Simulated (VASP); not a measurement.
# C: relaxation of the cell

C, Fd-3m (no. 227), 2 atoms in the cell. RPBE; PAW potentials C_GW (PBE set).

What the run is for: choice of potentials; Relaxation passes: 2.

## Input

INCAR.step1:
```
SYSTEM = C
GGA = RP ; ISMEAR = 0
SIGMA = 0.03 ; LWAVE = .False.
LCHARG = .False. ; NSW = 60
PREC = Accurate ; LASPH = .True.
LREAL = .False. ; ALGO = Normal
EDIFF = 1E-7 ; NELM = 120
GGA_COMPAT = .False. ; IBRION = 2
ISIF = 3 ; EDIFFG = -0.005
NELMIN = 4 ; ENCUT = 630
EFERMI = MIDGAP
```

INCAR.step3, as INCAR.step1 but for:
```
- NSW = 60
- IBRION = 2
- ISIF = 3
- EDIFFG = -0.005
- NELMIN = 4
+ ISIF = 2
```

KPOINTS:
```
k-points
0
Gamma
  11 11 11
```

POSCAR.step1:
```
C
1.0
    0.0000000000      1.7833700000      1.7833700000
    1.7833700000      0.0000000000      1.7833700000
    1.7833700000      1.7833700000      0.0000000000
C
2
Direct
    0.7500000000      0.7500000000      0.7500000000
    0.5000000000      0.5000000000      0.5000000000
```

Commands (each step's output is kept before the next begins):
```
cat potpaw_PBE.64/C_GW/POTCAR > POTCAR
cp INCAR.step1 INCAR
cp POSCAR.step1 POSCAR
mpirun -np 1 vasp_std > vasp.out
cp CONTCAR POSCAR
mpirun -np 1 vasp_std > vasp.out
cp CONTCAR POSCAR
cp INCAR.step3 INCAR
mpirun -np 1 vasp_std > vasp.out
```

## Result

- Volume (A^3): 11.545
- Pressure left (GPa): -0.03
- Ionic steps: 4
- SCF steps in all: 48

Ionic steps, the passes one after another, each with its plane waves set up anew:

| Step | Energy (eV) | Volume (A^3/atom) | Pressure (GPa) | SCF steps |
|---|---|---|---|---|
| 1 | -17.25094 | 5.6718 | 7.60 | 12 |
| 2 | -17.24896 | 5.8956 | -8.51 | 6 |
| 3 | -17.25563 | 5.7726 | -0.02 | 6 |
| 4 | -17.25591 | 5.7726 | -0.03 | 12 |

The volume after each pass is 5.7726, 5.7726 A^3/atom.

VASP 6.6.1 took 20 s on 1 core (Intel Xeon Platinum 8488C (Sapphire Rapids)), a shared host.
